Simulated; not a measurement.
Input

```yaml
crystal:
  lattice:
    - [-3.1348857123, 3.1348857123, 3.1348857123]
    - [3.1348857123, -3.1348857123, 3.1348857123]
    - [3.1348857123, 3.1348857123, -3.1348857123]
  atoms:
    - { symbol: Cs, position: [0.0, 0.0, 0.0] }
hamiltonian:
  xc: r2scan
  pseudopotentials:
    kind: paw
    paw:
      Cs: "pseudopotentials/Cs.paw"
basis:
  ecutwfc: 300
  fft_grid_basis: typed
kpoints:
  mp_grid: { grid: [7, 7, 7], shift: [0, 0, 0] }
magnetization:
  spin_polarized: false
scf:
  occupations: { method: fermi_dirac, width: 0.1 }
  lower_state_search: "off"
output:
  stress: true
  write_density: true
  write_potential: true
  elf: true
  volumetric_format: npy
```

and its output:

```
Warning: basis.ecutwfc = 300 eV is below the records' recommended 500 eV, and the density's cutoff is lower with it unless basis.ecutrho_ratio is high enough to keep the records' density cutoff: compare with a run at a higher cutoff
Engine: dft, x86_64-unknown-linux-gnu
Pseudopotentials: kind: paw
Pseudopotential: Cs, paw, valence charge 9, recommended cutoff 500 eV (meta_gga) 
Functional definition: r2SCAN
  parameter k0 = 0.174
  parameter k1 = 0.065
  parameter a1 = 4.9479
  exchange = r2scan_x(k0 = k0, k1 = k1, a1 = a1)
  correlation = r2scan_c
Crystal: 1 atoms, lattice volume = 123.232 Å³
Basis set: ecut = 300 eV, 1481 PW (Γ), exchange–correlation on 128×128×128 points (64 copies of the dense FFT grid, shifted against one another)
Bands: 9, of which v1, the nominal top of the filled ones, is band 5 counted from 1 (4 counted from 0)
Symmetry: 48 space group operations
Space group: Im-3m (ITA 229), of the structure as read, at distance tolerance 5.0e-5 Å
k-points: 20 of 343
Non-local potential: Cs, projectors of the file, l = 0: 3, l = 1: 2, l = 2: 2, l = 3: 2
PAW form: soft (Blöchl's): semilocal exchange-correlation on the pseudo side does not see the compensation charge
PAW frozen core: Cs, regenerated for the run's functional (the file was generated under x = pbe(κ = 0.804, μ = 0.2195149727645171), c = pbe(β = 0.06672455060314922))
PAW one-centre angular grid: Cs, 302 points (default); XC on 160 Gauss nodes
Initial density: superposition of atomic densities (neutral atoms: chi_scale 0, normalization atom), corrected by the library's trained network
Initial wavefunctions: pseudopotential atomic-orbital guess
Functional: x = r2scan, c = r2scan; τ floored in thin density (d = 2e-4 eV/Å³)
SCF iter   1: F=-5685.933959 eV  HF=-5685.934181 eV  |F-HF|=2.22e-4  |Δ(HF+E_count)|=         —  Δρ=2.15e-3  dr2=5.26e-3  dr2_τ=7.54e-5  ethr=1.77e-3  ⟨swp⟩=6.0  Hψ=1477  notcnv=0
SCF iter   2: F=-5685.936035 eV  HF=-5685.935943 eV  |F-HF|=9.20e-5  |Δ(HF+E_count)|=   1.76e-3  Δρ=1.09e-3  dr2=1.37e-3  dr2_τ=6.80e-5  ethr=5.85e-5  ⟨swp⟩=2.4  Hψ=517  notcnv=0
SCF iter   3: F=-5685.936516 eV  HF=-5685.936464 eV  |F-HF|=5.24e-5  |Δ(HF+E_count)|=   5.20e-4  Δρ=1.99e-4  dr2=8.73e-5  dr2_τ=4.56e-6  ethr=1.52e-5  ⟨swp⟩=2.0  Hψ=282  notcnv=0
SCF iter   4: F=-5685.936533 eV  HF=-5685.936528 eV  |F-HF|=5.72e-6  |Δ(HF+E_count)|=   6.40e-5  Δρ=5.78e-5  dr2=1.01e-5  dr2_τ=1.14e-7  ethr=9.70e-7  ⟨swp⟩=2.0  Hψ=272  notcnv=0
SCF iter   5: F=-5685.936535 eV  HF=-5685.936536 eV  |F-HF|=6.57e-7  |Δ(HF+E_count)|=   8.50e-6  Δρ=8.41e-6  dr2=3.29e-7  dr2_τ=6.88e-9  ethr=1.12e-7  ⟨swp⟩=2.0  Hψ=255  notcnv=0
SCF iter   6: F=-5685.936536 eV  HF=-5685.936536 eV  |F-HF|=2.34e-8  |Δ(HF+E_count)|=   5.04e-7  Δρ=2.27e-6  dr2=6.20e-9  dr2_τ=2.98e-10  ethr=1.11e-9  ⟨swp⟩=10.8  Hψ=1363  notcnv=0
SCF 1 converged in 6 iterations: F = -5685.936536 eV  dr2 = 6.20e-9
SCF converged after 6 iterations
Free energy (F): -5685.936536 eV
Harris-Foulkes:  -5685.936536 eV  (|F-HF|=2.34e-8)
Internal energy: -5685.900598 eV  (E = F + TS)
E sigma→0 (E₀):  -5685.918567 eV
Entropy (-TS):   -0.035937 eV (-35.937 meV/atom)
Fermi energy:    2.030254 eV
--- Per-component energies (eV) ---
  E_band       = -99.553776
  E_kinetic    = 140.709525
  E_local      = -405.587846  (includes V_loc(G=0)·N_el)
  E_nonlocal   = 29.279754
  E_hartree    = 142.274618
  E_xc         = -160.818347
  E_vxc        = -135.514235  (∫ρ·V_xc dr)
  E_paw        = -5093.303216  (= ΣΔE_a)
  E_vpaw       = -19.789676  (= ΣTr[D̂ρ^β])
  E_aug_tail   = -0.000010  (compensation charges beyond the density's cutoff)
  E_vtau       = 6.799158  (kinetic-family band-sum trace: ∫τ·v_τ [+ j·A + Jᵃ·Aᵃ] dr)
  E_ewald      = -338.504955
  E_core_change = 0.049879  (= ΣΔE_core)
  E_smearing   = -0.035937  (= −TS)
  E_closure    = 0.000000  (closes the sum)
  Σ components = -5685.936536   (vs F -5685.936536, Δ=0.00e0)
--- Stress (GPa, compression-positive) ---
        0.002575       0.000000       0.000000
        0.000000       0.002575       0.000000
        0.000000       0.000000       0.002575
  P = ⅓ Tr σ = 0.0026 GPa (0.026 kbar)
--- Band table (eV; the first three rows and the last of 20) ---
  k-point 0: bands = ["-22.7998", "-9.1886", "-9.1886", "-9.1886", "0.3249", "4.7954", "4.7954", "4.7954", "5.6267"]
  k-point 1: bands = ["-22.7988", "-9.2097", "-9.1952", "-9.1885", "0.5450", "4.4847", "4.5501", "5.0099", "5.3941"]
  k-point 2: bands = ["-22.7966", "-9.2563", "-9.2103", "-9.1887", "1.1489", "3.6921", "4.1546", "5.5281", "5.6147"]
  k-point 19: bands = ["-22.7909", "-9.2648", "-9.2612", "-9.2612", "2.6886", "2.8162", "4.8705", "4.9310", "4.9310"]
```

Launched by

```sh
dft run input.yaml --threads 2 --pin off --max-ram 5120MiB --backend cpu --events-out ev --progress --plain --runs-dir out
```

On 2 threads of Intel(R) Xeon(R) Platinum 8259CL CPU @ 2.50GHz (Skylake/Cascade Lake) (shared host) this took about 3.5 s of wall time and 5.8 s of CPU time, with 0.5 GiB at the peak.
